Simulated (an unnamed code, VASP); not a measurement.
**SiGe: VASP beside the unnamed code**

The input INCAR:

```
ALGO     = Normal         # electronic algorithm
EDIFF    = 1E-7           # SCF threshold, eV
ENCUT    = 520            # plane-wave cutoff, eV
GGA      = PE             # functional
ISIF     = 2              # what is computed and relaxed
ISMEAR   = -1             # smearing method
LASPH    = True           # aspherical terms in the spheres
LCHARG   = False          # write CHGCAR
LREAL    = False          # projectors in reciprocal space
LWAVE    = False          # write WAVECAR
NBANDS   = 16             # bands
NELM     = 100            # most SCF steps
PREC     = Accurate       # precision mode
SIGMA    = 0.02           # smearing width, eV
```

The input KPOINTS:

```
k-points
0
Gamma
  6 6 6
```

The input POSCAR:

```
SiGe
1.0
    3.2101506375      0.0000000000      0.0000000000
    0.0000000000      3.2101506375      0.0000000000
    0.0000000000      0.0000000000      3.2101506375
Ge Si
1 1
Direct
    0.0000000000      0.0000000000      0.0000000000
    0.5000000000      0.5000000000      0.5000000000
```

Input for the unnamed code:

```yaml
crystal:
  lattice:
    - [3.2101506375, 0.0, 0.0]
    - [0.0, 3.2101506375, 0.0]
    - [0.0, 0.0, 3.2101506375]
  atoms:
    - { symbol: Ge, position: [0.0, 0.0, 0.0] }
    - { symbol: Si, position: [0.5, 0.5, 0.5] }
kpoints:
  mp_grid: { grid: [6, 6, 6] }
hamiltonian:
  xc: pbe
scf:
  occupations: { method: fermi_dirac, width: 0.02 }
  n_extra_bands: 4
output:
  forces: true
  stress: true
  eigenvalues: true
  write_density: true
  write_potential: true
  elf: true
  volumetric_format: npy
```

The cell was built by a generator and needn't be a form met in nature.

Alike in both runs: task single point; functional PBE; k mesh 6 × 6 × 6; occupations fermi-dirac, width 0.02 eV; no spin polarisation.

|  | VASP | unnamed code |
| --- | --- | --- |
| version | VASP 6.6.1 | unnamed code |
| potentials or method | VASP PAW PBE potentials, release 64 (Ge_d, Si) | plane waves, PAW |
| plane-wave cutoff (eV) | 520 | 420 |
| valence electrons in the cell | 18 | 18 |

```tsv
	VASP	unnamed code	unnamed code less VASP
pressure (GPa)	4.4	4.4	-0.02
```

With one functional, cell and mesh, what is left measures potentials, basis and numerics.

Run times:

|  | VASP | unnamed code |
| --- | --- | --- |
| wall time | not given | 3.8 s |
| run on | 1 core | 4 threads |
| processor | Intel Xeon 6975P-C (Granite Rapids) | not recorded |
| launch command | `mpirun -np 1 vasp_std > vasp.out` | `dft run input.yaml --threads 4 --pin off --max-ram 3686MiB --backend cpu --events-out ev --progress --plain --runs-dir out` |

Each run was timed once on a shared host, so it is rough. A run may also have computed things that aren't shown. The unnamed code was a development build. These times show the scale of the cost.
